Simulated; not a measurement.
# NiF2: one geometry, two states, part 2 of 2

Aim: solve NiF2 (a known structure type filled with other elements, at an estimated volume) from each of its saved states, at one geometry and mesh, and see which is lowest and how they differ.

DFT, PBE0, plane waves, PAW. The steps go on from the part before.

### Step 3. State A: levels and charges

Counts of states in windows (eV from the Fermi level; tetrahedra), total and projected:

| from | to | total | up | down | F p | Ni d |
| --- | --- | --- | --- | --- | --- | --- |
| -10.0 | -9.0 | 2.11 | 1.95 | 0.16 | 1.38 | 0.61 |
| -9.0 | -8.0 | 5.54 | 3.38 | 2.16 | 3.94 | 1.35 |
| -8.0 | -7.0 | 5.88 | 2.90 | 2.97 | 4.82 | 0.92 |
| -7.0 | -6.0 | 7.53 | 3.04 | 4.49 | 6.12 | 1.32 |
| -6.0 | -5.0 | 7.20 | 4.98 | 2.22 | 3.58 | 3.55 |
| -5.0 | -4.0 | 4.46 | 4.25 | 0.21 | 1.66 | 2.76 |
| -4.0 | -3.0 | 7.29 | 1.50 | 5.79 | 1.47 | 5.77 |
| -3.0 | -2.0 | 0.00 | 0.00 | 0.00 | 0.00 | 0.00 |
| -2.0 | -1.0 | 0.00 | 0.00 | 0.00 | 0.00 | 0.00 |
| -1.0 | 0.0 | 0.00 | 0.00 | 0.00 | 0.00 | 0.00 |
| 0.0 | 1.0 | 0.00 | 0.00 | 0.00 | 0.00 | 0.00 |
| 1.0 | 2.0 | 0.00 | 0.00 | 0.00 | 0.00 | 0.00 |
| 2.0 | 3.0 | 0.00 | 0.00 | 0.00 | 0.00 | 0.00 |
| 3.0 | 4.0 | 2.85 | 0.00 | 2.85 | 0.18 | 2.55 |
| 4.0 | 5.0 | 1.24 | 0.07 | 1.17 | 0.15 | 0.96 |
| 5.0 | 6.0 | 0.31 | 0.17 | 0.14 | 0.03 | 0.02 |
| 6.0 | 7.0 | 0.52 | 0.29 | 0.23 | 0.05 | 0.02 |

On the mesh the valence top lies at -3.14 eV and the conduction bottom at 3.19 eV on this scale.

By element, from the tables in the log (a charge is positive for electrons lost): Löwdin charges also hold the electrons that the projection spills.

| element | atoms | Bader charge (e) | Bader volume (Å³) | Löwdin charge (e) | Bader moment, size (μB) |
| --- | --- | --- | --- | --- | --- |
| Ni | 2 | +1.53 | 9.1 | +1.44 | 1.83 |
| F | 4 | -0.76 | 12.8 | -0.68 | 0.09 |

Löwdin charges rest on a small set of atomic orbitals that misses 0.3 % of the electrons, so they need not add up to the cell's charge and can differ from Bader's even in sign.

The main site moments: Ni1 up, Ni2 up.

### Step 4. Run from state B

The input, input.yaml:

```yaml
crystal:
  lattice:
    - [4.61421204, 0.0, 0.0]
    - [0.0, 4.61421204, 0.0]
    - [0.0, 0.0, 3.25309591]
  atoms:
    - { symbol: Ni, position: [0.0, 0.0, 0.0], spin: 1.75 }
    - { symbol: Ni, position: [0.5, 0.5, 0.5], spin: -1.75 }
    - { symbol: F, position: [0.301, 0.301, 0.0] }
    - { symbol: F, position: [0.199, 0.801, 0.5] }
    - { symbol: F, position: [0.699, 0.699, 0.0] }
    - { symbol: F, position: [0.801, 0.199, 0.5] }
kpoints:
  mp_grid: { grid: [4, 4, 6], shift: [0, 0, 0] }
magnetization:
  spin_polarized: true
scf:
  occupations: { method: fermi_dirac }
hamiltonian:
  pseudopotentials: { kind: paw }
  xc: pbe0
basis:
  ecutwfc: 420
  fft_grid_basis: typed
output:
  forces: true
  stress: true
  eigenvalues: true
  bader: true
  populations: true
  elf: true
  write_potential: true
  volumetric_format: npy
  dos:
    e_range: [-12, 8]
    de: 0.05
    projected: { site_lists: { F: [F], Ni: [Ni] } }
  write_density: true
```

Launch:

```console
$ dft run input.yaml --threads 2 --pin off --max-ram 5120MiB --backend cpu --events-out ev --progress --plain --runs-dir out
```

Log:

```text
Warning: output.stress: scf.convergence.dr2_threshold = 1e-7 eV (the SCF's general default) is looser than the 6e-10 eV advised for a printed stress (1e-10 eV for each atom of the cell: 6). What an SCF threshold leaves in a stress goes as its square root, and in the free energy as the threshold itself, and one threshold admits the most on a small cell: of the crystals measured, under no hybrid functional and no lock of the moments, on runs that ended without the residual-converged pass, on stresses that held no estimate of that error, the worst erred by over 100 MPa in a component at 1e-7 eV an atom and by under 5 at 1e-10. Set scf.convergence.dr2_threshold to 6e-10 eV or tighter. The threshold is an SCF's pass mark: one that does not reach it within its budget of iterations ends unconverged, or closes short of it on a stop that the run arms, and scf.convergence.dr2_threshold's page says what that costs each kind of run
Warning: output.stress: scf.exx.energy_threshold = 1e-6 eV is looser than the 6e-8 eV advised for a stress under a hybrid functional (1e-8 eV for each atom of the cell: 6). Every SCF of the exchange loop can meet its threshold on dr2 while the loop round them stops early: no threshold on dr2 bounds what that leaves in the stress. Set scf.exx.energy_threshold to 6e-8 eV or tighter. The threshold is the loop's pass mark: a loop that does not reach it within its budget of cycles ends unconverged, and scf.exx.energy_threshold's page has the law
Warning: RAYON_NUM_THREADS=2 ignored (pool sized by the plan → 2); use --threads N
Engine: dft, x86_64-unknown-linux-gnu
Pseudopotentials: kind: paw
Pseudopotential: Ni, paw, valence charge 18, recommended cutoff 420 eV (normal), Ni.paw
Pseudopotential: F, paw, valence charge 7, recommended cutoff 420 eV (normal), F.paw
Functional definition: PBE0
  parameter a = 0.25
  parameter kappa = 0.804
  parameter beta = 0.06672455060314922
  exchange = (1 - a)*pbe_x(kappa = kappa, mu = beta*pi^2/3) + a*exact_x
  correlation = pbe_c(beta = beta)
Crystal: 6 atoms, lattice volume = 69.262 Å³
Basis set: ecut = 420 eV, 1371 PW (Γ), exchange–correlation on 64×64×48 points (8 copies of the dense FFT grid, shifted against one another)
Bands: 41, of which v1, the nominal top of the filled ones, is band 32 counted from 1 (31 counted from 0)
Symmetry: 8 space group operations
Space group: Cmmm (ITA 65), of the structure as read, at distance tolerance 4.1e-5 Å
Magnetic group: BNS 136.498 (UNI 1158), of the structure as read, at distance tolerance 4.1e-5 Å
k-points: 28 of 96
Non-local potential: Ni, projectors of the file, l = 0: 3, l = 1: 2, l = 2: 3, l = 3: 1
Non-local potential: F, projectors of the file, l = 0: 2, l = 1: 2, l = 2: 1
PAW form: soft (Blöchl's): semilocal exchange-correlation on the pseudo side does not see the compensation charge
PAW frozen core: Ni, regenerated for the run's functional, and the local potential with it (the file was generated under x = pbe(κ = 0.804, μ = 0.2195149727645171), c = pbe(β = 0.06672455060314922))
PAW frozen core: F, regenerated for the run's functional, and the local potential with it (the file was generated under x = pbe(κ = 0.804, μ = 0.2195149727645171), c = pbe(β = 0.06672455060314922))
PAW one-centre angular grid: Ni, 590 points (default); XC on 64 Gauss nodes
PAW one-centre angular grid: F, 110 points (default); XC on 64 Gauss nodes
Initial density: superposition of atomic densities (chi_scale 0.1, normalization cell, long waves kept (reshape's long-wave potential 0.02 eV rms))
Starting moments: Σ|m| = 3.5 μB on 2 of 6 sites
Starting magnetic order: altermagnet, d-wave, planar spin-momentum locking; spin-degenerate planes through Γ normal to [0 1 0], [1 0 0] of the run's lattice
Initial wavefunctions: pseudopotential atomic-orbital guess
Functional: x = pbe(κ = 0.804, μ = 0.2195149727645171), c = pbe(β = 0.06672455060314922), warm-up for x = 0.75 pbe(κ = 0.804, μ = 0.2195149727645171) + 0.25 exact, c = pbe(β = 0.06672455060314922)
SCF iter   1: F=—  HF=-14944.740704 eV  |F-HF|=—  |Δ(HF+E_count)|=         —  Δρ=3.26e-1 (↑3.26e-1 ↓3.26e-1)  dr2=1.92e2  dr2_m=1.15e1  M=-0.000 μB ∫|m|=0.264 μB  β_m=0.30  ethr=1.00e-1  ⟨swp⟩=5.9  Hψ=7196  notcnv=0
preconditioner: auto → Kerker (q_TF=auto, 2.693 Å⁻¹)  [metal: Δε(μ)=0.002 eV  Ē_g=16.400 eV  σ=0.100 eV  W_gap=0.01  n_scr=18 (ndim 8)  ℏωp=30.9 eV  f_vac=0.074  D(μ)=13.21/eV (n_scr^D=234)]
spin=Collinear: Kerker preconditioning applied to the charge; magnetization (m = ρ↑ − ρ↓) channel mixes plain (no charge-response kernel on spin).
iter 2 solved again at ethr=4.85e-3 eV; its pass at ethr=1.00e-1 eV (dr2=3.10e0 eV) is discarded
SCF iter   2: F=—  HF=-14912.793696 eV  |F-HF|=—  |Δ(HF+E_count)|=    3.19e1  Δρ=5.85e-2 (↑5.85e-2 ↓5.85e-2)  dr2=3.04e0  dr2_m=3.62e-1  M=0.000 μB ∫|m|=2.402 μB  β_m=0.30  ethr=4.85e-3  ⟨swp⟩=3.3  Hψ=10275  notcnv=0  defer=10
SCF iter   3: F=—  HF=-14911.625999 eV  |F-HF|=—  |Δ(HF+E_count)|=    1.17e0  Δρ=4.34e-2 (↑4.34e-2 ↓4.34e-2)  dr2=2.36e0  dr2_m=3.14e-1  M=-0.000 μB ∫|m|=2.695 μB  β_m=1.00  ethr=4.76e-3  ⟨swp⟩=3.4  Hψ=5191  notcnv=0  defer=15
SCF iter   4: F=—  HF=-14911.403651 eV  |F-HF|=—  |Δ(HF+E_count)|=   2.22e-1  Δρ=3.65e-2 (↑3.57e-2 ↓3.65e-2)  dr2=2.33e-1  dr2_m=7.14e-1  M=0.002 μB ∫|m|=3.394 μB  β_m=1.00  ethr=3.69e-3  ⟨swp⟩=4.3  Hψ=6281  notcnv=0  defer=12
SCF iter   5: F=—  HF=-14911.314878 eV  |F-HF|=—  |Δ(HF+E_count)|=   8.88e-2  Δρ=1.80e-2 (↑1.80e-2 ↓1.73e-2)  dr2=3.74e-1  dr2_m=3.41e-2  M=-0.001 μB ∫|m|=3.555 μB  β_m=1.00  ethr=3.64e-4  ⟨swp⟩=4.4  Hψ=6018  notcnv=0  defer=8
SCF iter   6: F=—  HF=-14911.562262 eV  |F-HF|=—  |Δ(HF+E_count)|=   2.47e-1  Δρ=9.15e-3 (↑9.15e-3 ↓7.94e-3)  dr2=1.01e-1  dr2_m=4.71e-3  M=0.002 μB ∫|m|=3.517 μB  β_m=0.30  ethr=3.64e-4  ⟨swp⟩=4.1  Hψ=6112  notcnv=0  defer=16
Mixer restart at iter 6: flushing history
spin-set hold released at iteration 6 (site moments contracting): the magnetisation degrees of freedom join the quasi-Newton model from the next iteration; the mixer history was flushed
SCF iter   7: F=—  HF=-14911.748178 eV  |F-HF|=—  |Δ(HF+E_count)|=   1.86e-1  Δρ=3.61e-3 (↑3.61e-3 ↓3.52e-3)  dr2=1.63e-2  dr2_m=1.44e-3  M=-0.000 μB ∫|m|=3.572 μB  β_m=0.63  ethr=1.59e-4  ⟨swp⟩=3.1  Hψ=4623  notcnv=0  defer=7
SCF iter   8: F=—  HF=-14911.972457 eV  |F-HF|=—  |Δ(HF+E_count)|=   2.24e-1  Δρ=5.55e-3 (↑4.85e-3 ↓5.55e-3)  dr2=3.89e-2  dr2_m=1.86e-3  M=0.002 μB ∫|m|=3.629 μB  β_m=0.60  ethr=2.55e-5  ⟨swp⟩=4.1  Hψ=6329  notcnv=0  defer=5
[... 4 lines left out ...]
SCF 1 stopped early in 12 iterations: F = -14911.972110 eV  dr2 = 1.14e-4
Initial density: handed on by an earlier stage of this run
Starting moments: Σ|m| = 3.5 μB on 2 of 6 sites; this step starts from the density that it was given
Initial wavefunctions: those handed on with the density
Functional: x = 0.75 pbe(κ = 0.804, μ = 0.2195149727645171) + 0.25 exact, c = pbe(β = 0.06672455060314922)
Frozen-core exchange: fock
[... 1 line left out ...]
preconditioner: auto → none  [insulator: Δε(μ)=6.333 eV  Ē_g=19.125 eV  σ=0.100 eV  W_gap=1.00  n_scr=18 (ndim 8)  ℏωp=30.9 eV  f_vac=0.162  D(μ)=0.00/eV (n_scr^D=0)]
[... 5 lines left out ...]
SCF 2 stopped early in 6 iterations: F = -14911.842514 eV  dr2 = 3.94e-6
  Residual-converged pass: ⟨swp⟩=3.9  Hψ=7435  notcnv=0  max |occ|·‖R‖ = 6.6e-6 eV (tolerance 6.7e-6 eV)  dr2=4.52e-6  dr2_m=2.72e-6  dr2_onsite=4.64e-6  max |Δocc| = 3.5e-20
hybrid outer 1: dexx = +2.147e-1 eV, tail = 7.07e-4 eV
Frozen-core exchange: fock
[... 1 line left out ...]
preconditioner: auto → none  [insulator: Δε(μ)=6.807 eV  Ē_g=19.169 eV  σ=0.100 eV  W_gap=1.00  n_scr=18 (ndim 8)  ℏωp=30.9 eV  f_vac=0.173  D(μ)=0.00/eV (n_scr^D=0)]
[... 3 lines left out ...]
SCF iter   5: F=—  HF=-14911.841631 eV  |F-HF|=—  |Δ(HF+E_count)|=   4.95e-7  Δρ=9.51e-6 (↑8.19e-6 ↓9.51e-6)  dr2=1.15e-7  dr2_m=7.24e-9  M=0.000 μB ∫|m|=3.924 μB  β_m=0.63  ethr=1.55e-9  ⟨swp⟩=4.3  Hψ=5341  notcnv=0  defer=10
SCF iter   6: F=—  HF=-14911.841631 eV  |F-HF|=—  |Δ(HF+E_count)|=   3.52e-8  Δρ=3.15e-6 (↑3.15e-6 ↓2.80e-6)  dr2=8.96e-9  dr2_m=2.08e-9  M=0.000 μB ∫|m|=3.924 μB  β_m=0.68  ethr=1.66e-10  ⟨swp⟩=4.1  Hψ=5927  notcnv=0  defer=19
SCF iter   7: F=—  HF=-14911.841631 eV  |F-HF|=—  |Δ(HF+E_count)|=   9.39e-9  Δρ=1.54e-6 (↑1.43e-6 ↓1.54e-6)  dr2=2.62e-9  dr2_m=2.56e-10  M=0.000 μB ∫|m|=3.924 μB  β_m=0.70  ethr=7.80e-12  ⟨swp⟩=4.8  Hψ=6088  notcnv=0  defer=22
SCF iter   8: F=—  HF=-14911.841631 eV  |F-HF|=—  |Δ(HF+E_count)|=  5.09e-11  Δρ=7.89e-7 (↑7.89e-7 ↓4.98e-7)  dr2=3.94e-10  dr2_m=8.96e-11  M=0.000 μB ∫|m|=3.924 μB  β_m=0.76  ethr=3.39e-12  ⟨swp⟩=4.1  Hψ=5369  notcnv=0  defer=31
SCF iter   9: F=-14911.841631 eV  HF=-14911.841631 eV  |F-HF|=2.22e-10  |Δ(HF+E_count)|=  2.84e-10  Δρ=4.42e-7 (↑4.42e-7 ↓4.14e-7)  dr2=2.52e-10  dr2_m=1.04e-11  M=0.000 μB ∫|m|=3.924 μB  ethr=2.06e-12 (applied; sched 1.00e-12)  ⟨swp⟩=3.2  Hψ=4787  notcnv=0
SCF 3 converged in 9 iterations: F = -14911.841631 eV  dr2 = 2.52e-10
  Residual-converged pass: ⟨swp⟩=3.0  Hψ=5264  notcnv=0  max |occ|·‖R‖ = 2.6e-7 eV (tolerance 2.7e-7 eV)  dr2=2.60e-10  dr2_m=1.06e-11  dr2_onsite=5.37e-11  max |Δocc| = 3.6e-24
hybrid outer 2: dexx = +2.443e-5 eV, tail = 7.95e-7 eV, Δε = 1.61e-2 eV (about 1.03e-3 eV left of the loop's levels), ΔF = 7.54e-3 eV/Å (tail 2.99e-3)
Frozen-core exchange: fock
SCF iter   1: F=—  HF=-14911.841630 eV  |F-HF|=—  |Δ(HF+E_count)|=         —  Δρ=4.64e-6 (↑4.46e-6 ↓4.64e-6)  dr2=1.68e-8  dr2_m=6.85e-9  M=0.000 μB ∫|m|=3.924 μB  β_m=0.30  ethr=6.21e-9  ⟨swp⟩=6.8  Hψ=5044  notcnv=0
preconditioner: auto → none  [insulator: Δε(μ)=6.808 eV  Ē_g=19.169 eV  σ=0.100 eV  W_gap=1.00  n_scr=18 (ndim 8)  ℏωp=30.9 eV  f_vac=0.173  D(μ)=0.00/eV (n_scr^D=0)]
SCF iter   2: F=—  HF=-14911.841630 eV  |F-HF|=—  |Δ(HF+E_count)|=   2.50e-8  Δρ=4.54e-6 (↑4.50e-6 ↓4.54e-6)  dr2=8.23e-9  dr2_m=8.63e-9  M=0.000 μB ∫|m|=3.924 μB  β_m=0.55  ethr=2.06e-11  ⟨swp⟩=4.4  Hψ=7033  notcnv=0  defer=16
SCF iter   3: F=—  HF=-14911.841630 eV  |F-HF|=—  |Δ(HF+E_count)|=  5.75e-10  Δρ=1.84e-6 (↑1.81e-6 ↓1.84e-6)  dr2=2.46e-9  dr2_m=8.80e-10  M=0.000 μB ∫|m|=3.924 μB  β_m=0.61  ethr=1.25e-11  ⟨swp⟩=3.9  Hψ=5778  notcnv=0  defer=17
SCF iter   4: F=—  HF=-14911.841630 eV  |F-HF|=—  |Δ(HF+E_count)|=  5.00e-10  Δρ=8.32e-7 (↑8.32e-7 ↓7.93e-7)  dr2=4.98e-10  dr2_m=2.57e-10  M=0.000 μB ∫|m|=3.924 μB  β_m=0.58  ethr=3.52e-12  ⟨swp⟩=3.7  Hψ=5516  notcnv=0  defer=22
SCF iter   5: F=-14911.841630 eV  HF=-14911.841630 eV  |F-HF|=7.64e-11  |Δ(HF+E_count)|=  1.49e-10  Δρ=3.02e-7 (↑2.87e-7 ↓3.02e-7)  dr2=7.58e-11  dr2_m=2.19e-11  M=0.000 μB ∫|m|=3.924 μB  ethr=1.82e-12 (applied; sched 1.00e-12)  ⟨swp⟩=2.9  Hψ=4221  notcnv=0
SCF 4 converged in 5 iterations: F = -14911.841630 eV  dr2 = 7.58e-11
  Residual-converged pass: ⟨swp⟩=3.0  Hψ=5169  notcnv=0  max |occ|·‖R‖ = 2.7e-7 eV (tolerance 2.7e-7 eV)  dr2=8.25e-11  dr2_m=2.27e-11  dr2_onsite=2.39e-11  max |Δocc| = 8.7e-26
hybrid outer 3: dexx = +2.506e-8 eV, tail = 5.04e-10 eV, Δε = 3.88e-4 eV (about 2.51e-5 eV left of the loop's levels), ΔF = 5.87e-5 eV/Å (tail 5.42e-5)
this state was not tested for a lower state beside it, because the functional holds exact exchange (a hybrid, or Hartree-Fock), whose exchange loop this test does not read (fock_operator); the stability check (scf.self_checks: high) cannot read this state: a pseudopotential is PAW: the check reads norm-conserving sets alone
hybrid SCF converged: 3 outer / 20 inner (+12 warm-up), last move |dexx| = 2.51e-8 eV, tail = 5.04e-10 eV
Magnetization: 0.0000 μB (32.0000 up, 32.0000 down)
Absolute magnetization: 3.9242 μB (∫|ρ↑−ρ↓|, with the PAW one-centre terms)
Spin contamination: 1.9905 ħ² per cell (⟨S²⟩ above its minimum at these occupations)
Per-site moments (μB) at R_I (Å): [(1.7548062236703554, 0.8102200652850979), (-1.7548063644860163, 0.810220065285098), (-0.02566989442398112, 0.8102200652850979), (0.025669938877892443, 0.810220065285098), (-0.025669894423980922, 0.8102200652850982), (0.025669938877892297, 0.810220065285098)]
Free energy (F): -14911.841630 eV
Frozen-core exchange: fock
Harris-Foulkes:  -14911.841630 eV  (|F-HF|=7.64e-11)
Internal energy: -14911.841630 eV  (E = F + TS)
E sigma→0 (E₀):  -14911.841630 eV
Fermi energy:    6.933339 eV
--- Per-component energies (eV) ---
  E_band       = -1297.049986
  E_kinetic    = 1375.894752
  E_local      = -11360.700435  (includes V_loc(G=0)·N_el)
  E_nonlocal   = 1586.032862
  E_hartree    = 4640.645569
  E_xc         = -370.024403
  E_vxc        = -474.617056  (∫ρ·V_xc dr)
  E_exx        = -328.784595  (= α·E_x^exact, valence–valence)
  E_paw        = -3856.329905  (= ΣΔE_a)
  E_vpaw       = -1047.390852  (= ΣTr[D̂ρ^β])
  E_aug_tail   = 0.009546  (compensation charges beyond the density's cutoff)
  E_ewald      = -6598.022122
  E_core_change = -0.562900  (= ΣΔE_core)
  E_smearing   = -0.000000  (= −TS)
  E_closure    = 0.000002  (closes the sum)
  Σ components = -14911.841630   (vs F -14911.841630, Δ=0.00e0)
--- Forces (eV/Å), atoms counted from 1 ---
  atom   1  Ni    -0.00000000    -0.00000000     0.00000000
  atom   2  Ni     0.00000000     0.00000000     0.00000000
  atom   3  F      0.24844462     0.24844462     0.00000000
  atom   4  F     -0.24844479     0.24844479     0.00000000
  atom   5  F     -0.24844462    -0.24844462     0.00000000
  atom   6  F      0.24844479    -0.24844479     0.00000000
  max |Σ_I F_I| component: 5.55e-17 eV/Å
--- Stress (GPa, compression-positive) ---
       -0.936228      -0.000004       0.000000
       -0.000004      -0.936228       0.000000
        0.000000       0.000000      -9.461460
  P = ⅓ Tr σ = -3.7780 GPa (-37.780 kbar)
--- Band table (eV; the first three rows and the last of 56) ---
  k-point 0 ↑: bands = ["-105.3197", "-102.3430", "-64.3223", "-64.1457", "-64.1252", "-61.0264", "-61.0227", "-60.9518", "-20.4855", "-19.7246", "-19.6820", "-19.6538", "-2.9606", "-2.0612", "-1.7633", "-1.3218", "-0.4370", "-0.2925", "-0.2633", "-0.2053", "0.9959", "1.3763", "1.4097", "1.4611", "1.5825", "1.8579", "1.9815", "2.0784", "2.1315", "3.2925", "3.4796", "3.4904", "10.4894", "10.7919", "10.9633", "16.2143", "16.3262", "17.4560", "20.0193", "20.9488", "21.4457"]
  k-point 1 ↑: bands = ["-105.3197", "-102.3429", "-64.3234", "-64.1457", "-64.1250", "-61.0262", "-61.0237", "-60.9518", "-20.4045", "-19.7222", "-19.7037", "-19.6485", "-2.7864", "-2.0021", "-1.7238", "-1.1392", "-0.7343", "-0.5490", "-0.0793", "0.0229", "0.3849", "0.9579", "1.0746", "1.3852", "1.6970", "2.0257", "2.0719", "2.0940", "2.2532", "3.2438", "3.3776", "3.4294", "10.6253", "10.8476", "11.3816", "16.9122", "17.0655", "17.5345", "20.1209", "20.7945", "20.8822"]
  k-point 2 ↑: bands = ["-105.3196", "-102.3429", "-64.3256", "-64.1456", "-64.1247", "-61.0262", "-61.0259", "-60.9516", "-20.2006", "-19.7877", "-19.7173", "-19.6378", "-2.4430", "-1.8548", "-1.4801", "-1.1307", "-0.7246", "-0.6324", "-0.5379", "-0.0888", "0.1056", "0.4998", "0.7224", "0.8396", "1.6627", "2.1248", "2.1332", "2.2376", "2.3414", "3.0663", "3.3183", "3.3498", "10.4306", "10.7776", "13.2628", "17.1313", "18.4655", "18.6218", "19.7747", "20.1685", "20.4776"]
  k-point 27 ↓: bands = ["-105.3196", "-102.3428", "-64.3267", "-64.1456", "-64.1246", "-61.0274", "-61.0257", "-60.9515", "-19.9427", "-19.8782", "-19.7608", "-19.6790", "-2.4868", "-2.2388", "-1.5862", "-1.5855", "-1.5312", "-0.9860", "-0.0580", "0.1033", "0.5544", "0.8140", "1.1945", "1.2748", "1.5657", "1.9661", "2.0971", "2.1467", "2.8809", "2.8950", "3.1442", "3.1827", "10.3403", "10.8998", "15.9794", "16.3207", "17.9718", "18.0094", "18.9163", "19.0211", "19.2143"]
--- Löwdin populations: 6 sites ---
  site symbol       q [e]    m [muB]
     0     Ni     16.5577     1.7860
     1     Ni     16.5577    -1.7860
     2      F      7.6745    -0.0267
     3      F      7.6745     0.0267
     4      F      7.6745    -0.0267
     5      F      7.6745     0.0267
  spilling = 0.002916 (of n_electrons = 64.000000)
--- Bader charges: 6 sites ---
  site symbol  charge [e]  shift [e]    m [muB]
     0     Ni      1.5224     0.0050     1.8116
     1     Ni      1.5224     0.0050    -1.8116
     2      F     -0.7612     0.0025    -0.0269
     3      F     -0.7612     0.0025     0.0269
     4      F     -0.7612     0.0025    -0.0269
     5      F     -0.7612     0.0025     0.0269
  estimated error of the sums over rays = 2.0e-4 e
```

Run time: 2.9 min. Hardware: 2 threads of an x86-64 CPU, shared host; peak memory 1.8 GiB.

### Step 5. What state B looks like

Counts of states in windows (eV from the Fermi level; tetrahedra), total and projected:

| from | to | total | up | down | F p | Ni d |
| --- | --- | --- | --- | --- | --- | --- |
| -10.0 | -9.0 | 1.90 | 0.95 | 0.95 | 1.34 | 0.42 |
| -9.0 | -8.0 | 6.42 | 3.21 | 3.21 | 4.42 | 1.76 |
| -8.0 | -7.0 | 6.18 | 3.08 | 3.08 | 5.04 | 0.98 |
| -7.0 | -6.0 | 6.68 | 3.34 | 3.34 | 5.59 | 1.02 |
| -6.0 | -5.0 | 5.77 | 2.88 | 2.88 | 3.10 | 2.62 |
| -5.0 | -4.0 | 7.08 | 3.54 | 3.54 | 2.29 | 4.73 |
| -4.0 | -3.0 | 5.97 | 2.99 | 2.99 | 1.18 | 4.76 |
| -3.0 | -2.0 | 0.00 | 0.00 | 0.00 | 0.00 | 0.00 |
| -2.0 | -1.0 | 0.00 | 0.00 | 0.00 | 0.00 | 0.00 |
| -1.0 | 0.0 | 0.00 | 0.00 | 0.00 | 0.00 | 0.00 |
| 0.0 | 1.0 | 0.00 | 0.00 | 0.00 | 0.00 | 0.00 |
| 1.0 | 2.0 | 0.00 | 0.00 | 0.00 | 0.00 | 0.00 |
| 2.0 | 3.0 | 0.00 | 0.00 | 0.00 | 0.00 | 0.00 |
| 3.0 | 4.0 | 3.51 | 1.76 | 1.76 | 0.28 | 3.06 |
| 4.0 | 5.0 | 0.59 | 0.30 | 0.30 | 0.06 | 0.44 |
| 5.0 | 6.0 | 0.31 | 0.16 | 0.16 | 0.03 | 0.02 |
| 6.0 | 7.0 | 0.52 | 0.26 | 0.26 | 0.05 | 0.01 |

On the mesh the valence top lies at -3.44 eV and the conduction bottom at 3.37 eV on this scale.

Gathered by element (positive charge: electrons given up): Löwdin charges also hold the electrons that the projection spills.

| element | atoms | Bader charge (e) | Bader volume (Å³) | Löwdin charge (e) | Bader moment, size (μB) |
| --- | --- | --- | --- | --- | --- |
| Ni | 2 | +1.52 | 9.1 | +1.44 | 1.81 |
| F | 4 | -0.76 | 12.8 | -0.67 | 0.03 |

The Löwdin projection spills 0.3 % of the electrons and depends on the orbitals chosen; where it disagrees with Bader's partition, neither is an observable.

The main site moments: Ni1 up, Ni2 down.

### Step 6. Results

This closing draws on all 2 parts.

| state | free energy (meV/atom) | largest site moment (μB) | size of the net moment (μB/cell) | gap (eV) | pressure (GPa) | largest force (eV/Å) | SCF cycles |
| --- | --- | --- | --- | --- | --- | --- | --- |
| A | 4.6 | 1.76 | 4.00 | 6.34 | -3.6 | 0.37 | 31 |
| B | 0.0 | 1.75 | 0.00 | 6.81 | -3.8 | 0.35 | 32 |

**Reading.** State B lies lowest, 4.6 meV per atom under state A. Every run converged, so convergence alone does not show that a state is the lowest.

Caveats: the exchange threshold is loose for a stress; the SCF threshold is loose for a stress.
